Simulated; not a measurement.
# A N vacancy in zincblende BN, 63 atoms, charge 0

All numbers come from an electronic-structure code (PAW, plane waves, no spin–orbit coupling) at the single k point (¼, ¼, ¼) without its symmetry partners. The atoms were relaxed with PBEsol in a fixed cell; other functionals are single points on those atoms unless said otherwise. The valence top and gap of the host come from its small cell on a dense mesh, with the band extrema sought between the mesh points, lined up by the mean potential, PBEsol gap 4.30 eV, HSE06 gap 5.80 eV.

Cell: a = 7.212 Å, b = 7.212 Å, c = 7.212 Å, α = 90.00°, β = 90.00°, γ = 90.00°.

Nearest atoms after relaxation, from the placed atom (for vacancies from the middle of the vacant sites): B at 1.56 Å, B at 1.56 Å, B at 1.57 Å, B at 1.70 Å, N at 2.51 Å, N at 2.51 Å, N at 2.51 Å, N at 2.51 Å.

Chemical potentials μ are those of reference phases of the elements at zero temperature by the same functional (the usual solids, diamond for C, grey Sn, and the molecules H2, N2, O2, F2, Cl2, Br2 and S8).

```csv
functional,E(defect) − E(host) − Σ nμ + q·E_VBM (eV),monopole (eV),alignment (eV),formation energy at E_F = VBM (eV),moment (μB),"wall time, shared host"
PBEsol,7.82,0.00,0.00,7.82,1.0,72 s on NVIDIA H100 (relaxation)
```

(1) Estimate the formation energy and moment that HSE06 gives on these atoms.

HSE06 one-electron levels near the gap (the ten most localised at most), from the host's valence top:

```csv
level (eV),spin,filling,atoms sharing it,element of the atom with most weight
-0.12,up,1.00,13.1,B
0.23,down,1.00,10.3,B
4.24,up,1.00,5.1,B
```

All elements are taken at their own reference at once; growth conditions shift these energies, within the limits that competing phases set.

One k point and a cell of this size can leave errors of several tenths of an eV in such numbers.

## Answers

(1) 8.08 eV at E_F = VBM, moment 1.0 μB.
